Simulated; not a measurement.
This Ta₅Cu structure is the end of a relaxation. The cell was found from a proposed guess, not taken from experiment.

These are results of DFT PBE, scalar-relativistic, plane waves, PAW, not measurements. Cutoff 420 eV, Γ-centred mesh, Gaussian smearing, no spin polarisation.

```xyz
12
Lattice="3.3011 0.0000 0.0000 0.0000 3.3011 0.0000 0.0000 0.0000 19.0721" Properties=species:S:1:pos:R:3 pbc="T T T"
Ta    0.0000    1.6506    2.0729
Ta    1.6506    0.0000    3.6834
Ta    1.6506    0.0000   16.9992
Ta    0.0000    1.6506   15.3888
Ta    1.6506    0.0000   13.7447
Ta    0.0000    1.6506   12.0379
Ta    1.6506    0.0000   10.3684
Ta    1.6506    0.0000    7.0342
Ta    0.0000    1.6506    8.7038
Ta    0.0000    1.6506    5.3274
Cu    1.6506    0.0000    0.6261
Cu    0.0000    1.6506   18.4461
```

The zero of energy is the elements' standard structures at the same level; no fitted shifts are applied.

Question: Find its symmetry and describe it.

Answer: P4/nmm (No. 129). Conventional cell: a = 3.301 Å, c = 19.072 Å. Ta on its first site is surrounded by 5 Cu at 2.70–2.75 Å, 4 Ta at 2.84 Å and 5 Ta at 3.25–3.30 Å; Ta on its second site has 8 Ta at 2.84–2.86 Å, 1 Cu at 3.06 Å and 5 Ta at 3.30–3.35 Å; Ta on its third site has 8 Ta at 2.86–2.89 Å and 6 Ta at 3.25–3.38 Å; Cu has 4 Cu at 2.65 Å, 5 Ta at 2.70–2.75 Å, 1 Ta at 3.06 Å and 4 Cu at 3.30 Å; 2 more sites not described.

Question: How far does it lie from the elements in energy?

Answer: +0.01 eV/atom. The formation energy is too near zero to say whether this cell lies below the elements.

Question: Is it a metal?

Answer: Yes, bands cross the Fermi level on the 10×10×2 mesh.

The last run used a 10×10×2 mesh (in the run's order of axes) for its 12-atom cell and Gaussian smearing of 0.10 eV. For metals, differences of a few meV/atom aren't resolved. Spin–orbit coupling, which can matter for Ta, is left out. A later test with randomly moved atoms came back to the same energy, though modes that don't fit the test's cell weren't probed.

Of two of the runs behind this (PBE cell relaxation; inputs of 12 atoms), the shorter needed 2.2 min of wall time and the longer 7.6 min, on one thread of Intel Xeon at 2.5 GHz (Skylake/Cascade Lake). Launch command: `dft run input.yaml --threads 1 --pin off --max-ram 2560MiB --backend cpu --events-out ev --progress --plain --runs-dir out`. The hosts were shared, so the times are rough. The program was a development build.
